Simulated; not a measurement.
Level of theory: DFT PBE, scalar-relativistic, plane waves, PAW. Cutoff 420 eV, Γ-centred meshes of about 0.25 Å⁻¹ or finer for metals and 0.3 Å⁻¹ for insulators (2π included), Gaussian smearing. No spin polarisation.

These are static total energies at zero pressure.

Two forms of Be₃CdSe₄ were relaxed alike.

A.

```
CELL_PARAMETERS angstrom
-2.72795 2.72795 5.36727
2.72795 -2.72795 5.36727
2.72795 2.72795 -5.36727
ATOMIC_POSITIONS crystal
Be 0.50000 0.50000 0.00000
Be 0.75000 0.25000 0.50000
Be 0.25000 0.75000 0.50000
Cd 0.00000 0.00000 0.00000
Se 0.41587 0.85799 0.00000
Se 0.85799 0.41587 0.00000
Se 0.14201 0.14201 0.55788
Se 0.58413 0.58413 0.44212
```

B.

```
CELL_PARAMETERS angstrom
7.67040 0.00000 0.00000
0.00000 6.60534 0.00000
0.00000 0.00000 6.29060
ATOMIC_POSITIONS crystal
Be 0.00000 0.18279 0.49756
Be 0.24929 0.66147 0.49721
Be 0.75071 0.66147 0.49721
Be 0.50000 0.81721 0.99756
Be 0.74929 0.33853 0.99721
Be 0.25071 0.33853 0.99721
Cd 0.50000 0.16224 0.50308
Cd 0.00000 0.83776 0.00308
Se 0.00000 0.21233 0.85671
Se 0.27635 0.64885 0.85607
Se 0.72365 0.64885 0.85607
Se 0.00000 0.84489 0.42111
Se 0.50000 0.78767 0.35671
Se 0.77635 0.35115 0.35607
Se 0.22365 0.35115 0.35607
Se 0.50000 0.15511 0.92111
```

Question: Which is lower in energy, and by how much?

Answer: B is lower, by 13 meV/atom. A has Be and Cd ordered on zinc blende sites, space group I-42m (No. 121), 20.0 Å³/atom and a gap of 2.61 eV on its mesh; B has Be and Cd ordered on wurtzite sites, space group Pmn2_1 (No. 31), 19.9 Å³/atom and a gap of 2.50 eV. Counting Se atoms around Be and Cd (those within 1.25 times the shortest such distance or 1.15 times the sum of covalent radii), A and B both have Be 4, Cd 4. Both come from trial cells of a structure search.

Kohn–Sham gaps at this level usually fall short of measured ones. With atoms moved at random, A and B came back.

Run times: of two of the runs behind this (PBE cell relaxation; inputs of 8 to 16 atoms), the shorter took 51 s of wall time and the longer 4.7 min, on one thread of Intel Xeon 6975P-C (Granite Rapids). Launch command: `dft run input.yaml --threads 1 --pin off --max-ram 2560MiB --backend cpu --events-out ev --progress --plain --runs-dir out`. The hosts were shared, so the times are rough. The program was a development build.
